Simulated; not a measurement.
Level of theory: DFT PBE, scalar-relativistic, plane waves, PAW. All cells share a 420 eV cutoff and Γ-centred k meshes spaced at most about 0.3 Å⁻¹ (2π included). No spin polarisation in the final relaxations.

All energies are static (0 K, no zero-point motion).

Compare these two cells of Ga₃BAs₄, each relaxed at this level.

1.

```
Ga B As
1.0
    -2.75870    2.75870    5.47556
     2.75870   -2.75870    5.47556
     2.75870    2.75870   -5.47556
Ga B As
3 1 4
Direct
  0.00000 0.00000 0.00000
  0.25000 0.75000 0.50000
  0.75000 0.25000 0.50000
  0.50000 0.50000 0.00000
  0.60567 0.60567 0.44070
  0.16496 0.16496 0.55930
  0.83504 0.39433 0.00000
  0.39433 0.83504 0.00000
```

2.

```
Ga B As
1.0
     3.86999    0.00000    0.00000
     0.00000    3.86999    0.00000
     0.00000    0.00000   11.22045
Ga B As
3 1 4
Direct
  0.00000 0.00000 0.73441
  0.50000 0.50000 0.00000
  0.00000 0.00000 0.26559
  0.50000 0.50000 0.50000
  0.50000 0.00000 0.13302
  0.00000 0.50000 0.39993
  0.50000 0.00000 0.60007
  0.00000 0.50000 0.86698
```

Question: Which would you expect to be lower, and how large is the difference?

Answer: Cell 1 is lower, by 64 meV/atom. Cell 1 has Ga and B ordered on zinc blende sites, space group I-42m (No. 121), 20.8 Å³/atom and a gap of 0.66 eV on its mesh; cell 2 has Ga and B ordered on zinc blende sites, space group P-4m2 (No. 115), 21.0 Å³/atom and a gap of 0.36 eV. Counting As atoms around B and Ga (those within 1.25 times the shortest such distance or 1.15 times the sum of covalent radii), cell 1 and cell 2 both have Ga 4, B 4. Both come from invented guesses.

Kohn–Sham gaps at this level usually fall short of measured ones. Cells relaxed within their symmetry can be saddle points.

Time and hardware: of two of the runs behind this (PBE cell relaxation; inputs of 8 atoms), the shorter took 7.3 min of wall time and the longer 13 min, on one thread of Intel Xeon at 2.5 GHz (Skylake/Cascade Lake). Launch command: `dft run input.yaml --threads 1 --pin off --max-ram 2560MiB --backend cpu --events-out ev --progress --plain --runs-dir out`. The hosts were shared, and the program was a development build.
